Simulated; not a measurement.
The cell is B2SbAs, ordered on the zincblende lattice (R3m) with 4 atoms a cell; cell and atoms were relaxed with r2SCAN. The symmetry is R3m (No. 160, trigonal); conventional cell a = 3.555 Å, c = 17.436 Å, 15.90 Å³ an atom. As has 4 B at 2.06–2.16 Å; Sb has 4 B at 2.21–2.28 Å; B has 3 As at 2.16 Å and 1 Sb at 2.28 Å; B has 1 As at 2.06 Å and 3 Sb at 2.21 Å.

```
As Sb B
1.0
     1.77745    1.02621    5.81207
    -1.77745    1.02621    5.81207
     0.00000   -2.05242    5.81207
As Sb B
1 1 2
Cartesian
  0.0000 0.0000 0.0231
  0.0000 0.0000 8.7052
  0.0000 0.0000 10.9847
  0.0000 0.0000 2.0822
```

The questions ask for values computed with an electronic-structure code on this geometry. These are computed values for a non-magnetic cell that may be hypothetical; none is a measurement.

Task: Is there a gap with r2SCAN, and of what kind?

Result: The r2SCAN gap is indirect, 0.84 eV (Γ to k = (0.180, -0.411, -0.411)), below the direct gap of 1.58 eV at Γ.

Task: How does the gap change from r2SCAN to PBE+SOC (8×8×8)?

Result: The PBE+SOC gap is indirect, 0.62 eV (Γ to k = (0.180, -0.411, -0.411)), below the direct gap of 1.30 eV at Γ. The gap differs by -0.22 eV from r2SCAN's.

Task: Estimate the gap with HSE06 on 6×6×6.

Result: The HSE06 gap is indirect, 1.26 eV (Γ to k = (0.180, -0.411, -0.411)), below the direct gap of 2.14 eV at Γ. The gap differs by +0.42 eV from r2SCAN's.

Task: Estimate the gap with PBE0 on 6×6×6.

Result: The PBE0 gap is indirect, 1.92 eV (Γ to k = (0.180, -0.411, -0.411)), below the direct gap of 2.80 eV at Γ. The gap differs by +1.08 eV from r2SCAN's.

Only the levels marked +SOC include spin-orbit coupling.

Where an edge lies off the special points, it is a point of the mesh or the k point where a search put PBE's edge or least direct gap, reused for the other functionals, whose own edges may lie a little apart.

Coordinates of k points refer to the reciprocal vectors of the primitive cell of the runs.

PBE's own run along the path (0.73 eV) came before the search for the edges and missed one, so it isn't listed.

Time and hardware: 7 timed runs behind this (inputs of 4 atoms) took 8.4 s to 4.1 min of wall time each (median 33 s), on 2 threads of Arm Neoverse V2. Of these: PBE band structure, 8.4 s; r2SCAN single point, 14 s; PBE relaxation, 28 s; r2SCAN relaxation, 51 s; HSE06 single point, 4 min; PBE0 single point, 4.1 min. Launch command: `dft run input.yaml --threads 2 --pin off --max-ram 2211MiB --backend cpu --events-out ev --progress --plain --runs-dir out`. The times give a sense of scale, and aren't a controlled comparison. The hosts were shared, and the program was a development build.
